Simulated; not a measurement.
Relaxed sheet of TePdS (a trial structure of the 1T type), cell area A = 12.141 Å²:

```
Pd S Te
1.0
     3.74422    0.00000    0.00000
    -1.87211    3.24259    0.00000
     0.00000    0.00000   32.00000
Pd S Te
1 1 1
Cartesian
  0.0000 0.0000 16.0967
  0.0000 2.1617 17.2865
  1.8721 1.0809 14.6168
```

Level of theory: DFT PBE+D3(BJ), scalar-relativistic, plane waves, PAW. Cutoff 420 eV; k points 12×12×1 on the computed 3-atom cell (Γ-centred); Gaussian smearing, width 0.02 eV; no spin polarisation. No periodic images along c.

Under biaxial strain, atoms relaxed, stress positive in compression; ΔE is the free energy at this smearing, of which the stress is the derivative:

```
strain (%)  σxx (N/m)  σyy (N/m)  ΔE (meV/cell) thickness (Å)
        -2      1.321      1.321          19.41          2.765
        +2     -1.230     -1.230          19.19          2.579
```

Task: Which in-plane elastic constants follow from the stresses?

Result: With εxx = εyy = ε the tension along x is (C11 + C12)ε. The central difference gives C11 + C12 = (1.321 − (-1.230))/0.04 = 63.8 N/m and C22 + C12 = 63.8 N/m. The layer modulus for a change of area, (C11 + C22 + 2C12)/4, is 31.9 N/m.

Task: Do the energies agree?

Result: The second difference [ΔE(−ε) + ΔE(+ε)]/(A·ε²) = (19.41 + 19.19) meV/(12.141 Å² × 0.0004) × 16.02 N/m per eV/Å² = 127.3 N/m should equal C11 + C22 + 2C12 = 127.6 N/m; they differ by 0.2 %, so the two routes agree. The stress in compression and in tension differ in size because of the third-order constants.

Task: The unstrained thickness between the outer atoms is 2.670 Å. How does it respond?

Result: d ln t/dε = (2.579 − 2.765)/(2.670 × 0.04) = -1.74: the sheet thins as it is stretched, as its bonds turn towards the plane.

Wall time of the runs with 3 atoms in the input, where recorded: PBE+D3(BJ) cell relaxation, 1.8 min; PBE+D3(BJ) relaxation (5 runs), 92 s to 2.2 min each. They ran on one thread (processor not recorded). The times give a sense of scale, and aren't a controlled comparison. The program was a development build.
